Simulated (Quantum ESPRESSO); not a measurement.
A calculation with Quantum ESPRESSO 7.5 of TaTe (native input, structure typed inline):

Contents of pw.in:

```
&CONTROL
  calculation = 'scf'
  prefix = 'pwscf'
  outdir = './tmp'
  pseudo_dir = './pseudo'
  tprnfor = .true.
  tstress = .true.
  disk_io = 'low'
/
&SYSTEM
  ibrav = 0
  nat = 2
  ntyp = 2
  ecutwfc = 55
  ecutrho = 440
  nbnd = 16
  occupations = 'smearing'
  smearing = 'fd'
  degauss = 0.00367493
/
&ELECTRONS
  conv_thr = 4d-10
  electron_maxstep = 120
  mixing_beta = 0.5
/
ATOMIC_SPECIES
Ta   180.9479 Ta_pbe_v1.uspp.F.UPF
Te   127.6000 Te_pbe_v1.uspp.F.UPF
CELL_PARAMETERS angstrom
   3.6169455900    0.0000000000    0.0000000000
   0.0000000000    3.6169455900    0.0000000000
   0.0000000000    0.0000000000    3.6169455900
ATOMIC_POSITIONS crystal
Ta     0.0000000000    0.0000000000    0.0000000000
Te     0.5000000000    0.5000000000    0.5000000000
K_POINTS automatic
7 7 7 0 0 0
```

pp_density.in

```
&INPUTPP
  prefix = 'pwscf'
  outdir = './tmp'
  filplot = 'density.dat'
  plot_num = 0
/
&PLOT
  nfile = 1
  filepp(1) = 'density.dat'
  iflag = 3
  output_format = 6
  fileout = 'density.cube'
/
```

The input pp_potential.in:

```
&INPUTPP
  prefix = 'pwscf'
  outdir = './tmp'
  filplot = 'potential.dat'
  plot_num = 11
/
&PLOT
  nfile = 1
  filepp(1) = 'potential.dat'
  iflag = 3
  output_format = 6
  fileout = 'potential.cube'
/
```

Potentials or basis: SSSP 1.3 efficiency PBE.

The run is started by

```sh
$ OMP_NUM_THREADS=1 pw.x -in pw.in > pw.out
$ OMP_NUM_THREADS=1 pp.x -in pp_density.in > pp_density.out
$ OMP_NUM_THREADS=1 pp.x -in pp_potential.in > pp_potential.out
```

The cell was built by a generator and needn't be a form met in nature.

Q: Write the same calculation in another form: ASE script, structure from a CIF.

A: As run:

Contents of run.py:

```python
import numpy as np
from ase.calculators.espresso import Espresso, EspressoProfile
import spglib
from ase import Atoms
from ase.io import read

atoms = read('TaTe.cif')
cell, pos, num = spglib.standardize_cell((atoms.cell[:], atoms.get_scaled_positions(), atoms.numbers), to_primitive=True, symprec=1e-4)
atoms = Atoms(numbers=num, cell=cell, scaled_positions=pos, pbc=True)

input_data = {
    'control': {'calculation': 'scf', 'prefix': 'pwscf', 'outdir': './tmp', 'tprnfor': True, 'tstress': True, 'disk_io': 'nowf'},
    'system': {'ecutwfc': 55.0, 'ecutrho': 440.0, 'nbnd': 16, 'occupations': 'smearing', 'smearing': 'fd', 'degauss': 0.00367493},
    'electrons': {'conv_thr': 4e-10, 'electron_maxstep': 120, 'mixing_beta': 0.5},
}
pseudopotentials = {'Te': 'Te_pbe_v1.uspp.F.UPF', 'Ta': 'Ta_pbe_v1.uspp.F.UPF'}
profile = EspressoProfile(command='pw.x', pseudo_dir='pseudo')
dft = Espresso(profile=profile, input_data=input_data, pseudopotentials=pseudopotentials, kpts=(7, 7, 7), koffset=(0, 0, 0))
atoms.calc = dft

print(f'energy {atoms.get_potential_energy():.8f} eV')
print('forces (eV/A)')
print(np.round(atoms.get_forces(), 6))
print('stress (eV/A^3, Voigt)')
print(np.round(atoms.get_stress(), 8))
print(f'Fermi level {dft.get_fermi_level():.4f} eV')
```

TaTe.cif

```cif
data_TaTe
_cell_length_a 3.61694559
_cell_length_b 3.61694559
_cell_length_c 3.61694559
_cell_angle_alpha 90.00000000
_cell_angle_beta 90.00000000
_cell_angle_gamma 90.00000000
_space_group_name_H-M_alt 'Pm-3m'
_space_group_name_Hall '-P 4 2 3'
_space_group_IT_number 221
loop_
_space_group_symop_operation_xyz
'x,y,z'
'-x,-y,-z'
'-y,x,z'
'y,-x,-z'
'-x,-y,z'
'x,y,-z'
'y,-x,z'
'-y,x,-z'
'x,-y,-z'
'-x,y,z'
'-y,-x,-z'
'y,x,z'
'-x,y,-z'
'x,-y,z'
'y,x,-z'
'-y,-x,z'
'z,x,y'
'-z,-x,-y'
'z,-y,x'
'-z,y,-x'
'z,-x,-y'
'-z,x,y'
'z,y,-x'
'-z,-y,x'
'-z,x,-y'
'z,-x,y'
'-z,-y,-x'
'z,y,x'
'-z,-x,y'
'z,x,-y'
'-z,y,x'
'z,-y,-x'
'y,z,x'
'-y,-z,-x'
'x,z,-y'
'-x,-z,y'
'-y,z,-x'
'y,-z,x'
'-x,z,y'
'x,-z,-y'
'-y,-z,x'
'y,z,-x'
'-x,-z,-y'
'x,z,y'
'y,-z,-x'
'-y,z,x'
'x,-z,y'
'-x,z,-y'
loop_
_atom_site_label
_atom_site_type_symbol
_atom_site_symmetry_multiplicity
_atom_site_Wyckoff_symbol
_atom_site_fract_x
_atom_site_fract_y
_atom_site_fract_z
_atom_site_occupancy
Ta1 Ta 1 a 0.0000000000 0.0000000000 0.0000000000 1
Te1 Te 1 b 0.5000000000 0.5000000000 0.5000000000 1
```

Potentials or basis: SSSP 1.3 efficiency PBE.

Command:

```console
$ OMP_NUM_THREADS=1 python run.py
```

Both were run:

|  | native input, structure typed inline | ASE script, structure from a CIF |
| --- | --- | --- |
| Pressure | -16.1 GPa | -16.1 GPa |
| Band gap on the k mesh | none (metal or under the smearing width) | none (metal or under the smearing width) |

Keys that steer only the numerical path or the files written may differ.

Caveat: so large a pressure means that the cell lies far from this level's equilibrium, or that cutoff or potentials fall short.

Run times: of two timed runs behind this (PBE single point; inputs of 2 atoms), the shorter took 26 s of wall time and the longer 28 s, on one thread of Arm Neoverse V1. The hosts were shared with other jobs, which can slow a run.
